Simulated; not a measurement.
**What a trial cell of MnCl2 relaxes into**

The calculation used DFT PBE, scalar-relativistic, plane waves, PAW. Cutoff 420 eV, Γ-centred k mesh, Gaussian smearing, collinear spin, first started from parallel moments.

The start puts MnCl2 on the 3R molybdenite structure type (R3m, No. 160), with Mn in place of Mo, Cl in place of S, at a guessed volume.

```
CELL_PARAMETERS angstrom
1.70329 0.98340 6.59489
-1.70329 0.98340 6.59489
0.00000 -1.96679 6.59489
ATOMIC_POSITIONS crystal
Mn 0.00000 0.00000 0.00000
Cl 0.74840 0.74840 0.74840
Cl 0.58490 0.58490 0.58490
```

Cell and atoms relax at zero pressure; the relaxation can't lower the symmetry of the start.

The zero of energy is the elements' standard structures at the same level (Cl₂ as a molecule); no fitted shifts are applied.

Question: Describe the relaxed structure.

Answer: It keeps R3m (No. 160). The result has the 3R molybdenite structure. Conventional cell: a = 3.556 Å, c = 21.137 Å. Mn is coordinated by 6 Cl at 2.58 Å; Cl on Wyckoff site a (1 atom of the primitive cell) is coordinated by 3 Mn at 2.58 Å; Cl on Wyckoff site a (1 atom of the primitive cell) has 3 Mn at 2.58 Å.

```
Mn Cl
1.0
     1.77809    1.02658    7.04553
    -1.77809    1.02658    7.04553
     0.00000   -2.05316    7.04553
Mn Cl
1 2
Direct
  0.00001 0.00001 0.00001
  0.25976 0.25976 0.25976
  0.40693 0.40693 0.40693
```

Question: What are its volume, energy, gap and moment?

Answer: The volume per atom is 25.7 Å³. The density is 2.7 g/cm³. The energy over the elements is -0.971 eV/atom, the gap on the 12×12×12 mesh is 1.71 eV and the net moment per atom is 1.67 μB. The largest site moment is 4.37 μB.

The final run used a 12×12×12 mesh on its 3-atom cell and 0.02 eV smearing. Weakly bound directions are ill-defined at this level, which has no dispersion term. A structure relaxed within its symmetry needn't be a true minimum. The steps took roughly 14 core-minutes in all.